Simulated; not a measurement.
**CaI2: the band gap up the ladder of functionals**

One table from this session's results is given with a row withheld; the runs are named, their logs left out.

The runs shown are made with an electronic-structure code. PAW datasets, plane waves. (Calculated; spin-unpolarised; the phase may be known or hypothetical.)

## Starting point

The cell was relaxed beforehand with r2SCAN.

The sheet's in-plane cell has a = 4.518 Å, b = 4.518 Å (γ = 120.0°), and its outermost atoms lie 3.52 Å apart along the normal. Around Ca lie 6 I at 3.15 Å; around I lie 3 Ca at 3.15 Å.

Structure file:

```xyz
3
Lattice="4.5178 0.0000 0.0000 -2.2589 3.9125 0.0000 0.0000 0.0000 31.2102" Properties=species:S:1:pos:R:3 pbc="T T F"
Ca    0.0000    0.0000    9.0000
I     0.0000    2.6084   10.7619
I     2.2589    1.3042    7.2381
```
Periodic in the plane only; c spans the vacuum.

The first run:

File input.yaml:

```yaml
crystal:
  lattice:
    - [4.517812489, 0.0, 0.0]
    - [-2.2589062445, 3.9125403851, 0.0]
    - [0.0, 0.0, 31.210161736]
  atoms:
    - { symbol: Ca, position: [0.0, 0.0, 0.2883676181] }
    - { symbol: I, position: [0.3333333333, 0.6666666667, 0.3448217636] }
    - { symbol: I, position: [0.6666666667, 0.3333333333, 0.2319134726] }
  periodic: [true, true, false]
kpoints:
  mp_grid: { grid: [6, 6, 1] }
  band_path:
    path:
      - [0, 0, 0]
      - [0.5, 0, 0]
      - [0.3333333333333, 0.3333333333333, 0]
      - [0, 0, 0]
    npoints: 10
hamiltonian:
  xc: pbe
scf:
  occupations: { method: fermi_dirac, width: 0.02 }
  n_extra_bands: 4
output:
  forces: true
  stress: true
  eigenvalues: true
  write_density: true
  write_potential: true
  elf: true
  volumetric_format: npy
```

On the command line:

```sh
$ dft run input.yaml --threads 2 --pin off --max-ram 29491MiB --backend cpu --events-out ev --progress --plain --runs-dir out
```

Steps of the session up to this table: PBE band path; r2SCAN at the same geometry; HSE06; Single point with PBE+SOC; PBE0 at the same geometry; Single point with LDA; Single point with HSE06+SOC; Single point with Hartree-Fock; r2SCAN0 at the same geometry.

One table of the session follows, with a row left open; its other results are not shown here.

| level | gap (eV) |
| --- | --- |
| PBE | 3.90 |
| r2SCAN | 4.41 |
| HSE06 | 5.05 |
| PBE+SOC | 3.56 |
| PBE0 | 5.77 |
| LDA | 3.74 |
| HSE06+SOC | ? |
| Hartree-Fock | 10.43 |
| r2SCAN0 | 6.08 |

Q: Estimate the row for HSE06+SOC from the others.

**Answer.** gap (eV): 4.68. In the column «gap (eV)» it lies between r2SCAN (4.41) and HSE06 (5.05).

The gap runs from 3.56 eV (PBE+SOC) to 10.43 eV (Hartree-Fock). Against HSE06, PBE is short by 1.15 eV, at 77 % of it, and r2SCAN 87 %. PBE0 lies 0.72 eV above HSE06, which differs from it by screening the long-range exchange. The levels disagree on whether the gap is direct.

Limits of these values: Warnings in the runs' records: stress exchange threshold loose, stress scf threshold loose, xc potential rough in thin density.

Timing: 9 timed runs behind this (inputs of 3 atoms) took 4.3 s to 2.5 min of wall time each (median 48 s), on 2 threads of AMD EPYC 7R13 (Zen 3), plus one NVIDIA H100 GPU for 6 of the runs. Among them: LDA single point, 4.3 s on 2 threads; PBE band structure, 7.1 s on 2 threads; r2SCAN single point, 13 s on 2 threads; PBE0 single point, 48 s on one NVIDIA H100 GPU, with 2 threads; HSE06 single point, 50 s on one NVIDIA H100 GPU, with 2 threads; r2SCAN0 single point, 86 s on one NVIDIA H100 GPU, with 2 threads. This isn't a like-for-like benchmark. The hosts were shared with other jobs. The program was a development build.
